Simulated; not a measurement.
Level of theory: DFT PBE, scalar-relativistic, plane waves, PAW. All cells share a 420 eV cutoff and Γ-centred k meshes spaced at most about 0.3 Å⁻¹ (about 0.25 or finer for metals, 2π included). No spin polarisation.

Temperature and zero-point effects are left out.

Two forms of BeRhS3 were relaxed alike.

A.

```yaml
crystal:
  lattice:
    - [4.22333, 0.00000, 0.00000]
    - [0.00000, 4.22333, 0.00000]
    - [0.00000, 0.00000, 4.22333]
  atoms:
    - { symbol: Be, position: [0.00000, 0.00000, 0.00000] }
    - { symbol: Rh, position: [0.50000, 0.50000, 0.50000] }
    - { symbol: S, position: [0.50000, 0.00000, 0.00000] }
    - { symbol: S, position: [0.00000, 0.50000, 0.00000] }
    - { symbol: S, position: [0.00000, 0.00000, 0.50000] }
```

B.

```yaml
crystal:
  lattice:
    - [3.23125, 0.00000, 0.00000]
    - [0.00000, 3.23125, 0.00000]
    - [0.00000, 0.00000, 8.75856]
  atoms:
    - { symbol: Be, position: [0.00000, 0.00000, 0.50000] }
    - { symbol: Rh, position: [0.50000, 0.50000, 0.50000] }
    - { symbol: S, position: [0.50000, 0.50000, 0.24219] }
    - { symbol: S, position: [0.50000, 0.50000, 0.75781] }
    - { symbol: S, position: [0.50000, 0.50000, 0.00000] }
```

Task: Which would you expect to be lower, and how large is the difference?

Result: B is lower, by 158 meV/atom. A has the cubic perovskite type, space group Pm-3m (No. 221), 15.1 Å³/atom and no gap on its mesh; B has space group P4/mmm (No. 123), 18.3 Å³/atom and no gap. Counting S atoms around Be and Rh (those within 1.25 times the shortest such distance or 1.15 times the sum of covalent radii; the shortest distance is added where it is long for a bond), A has Be 6, Rh 12 from 3.0 Å and B has Be 8 from 3.2 Å, Rh 2. B holds S–S units of three or more atoms (shortest 2.12 Å); in A the shortest S–S distance is 2.99 Å. The lower one is the more open, so pressure narrows the difference. Even the lower one lies +0.38 eV/atom against the reference forms of the elements (uncorrected), so neither is stable at this level. In A, around Be lie 6 S at 2.11 Å; Rh has 12 S at 2.99 Å; S is surrounded by 2 Be at 2.11 Å, 4 Rh at 2.99 Å and 8 S at 2.99 Å. In B, Be is surrounded by 4 Rh at 2.28 Å; Rh is surrounded by 2 S at 2.26 Å and 4 Be at 2.28 Å; S on a site of symmetry 4mm has 1 S at 2.12 Å and 1 Rh at 2.26 Å; 1 more site not described. Both come from invented guesses.

In Pm-3m, P4/mmm an odd number of electrons in the primitive cell allows no gap without spin; a larger cell or a magnetic state could open one. Cells relaxed within their symmetry can be saddle points.
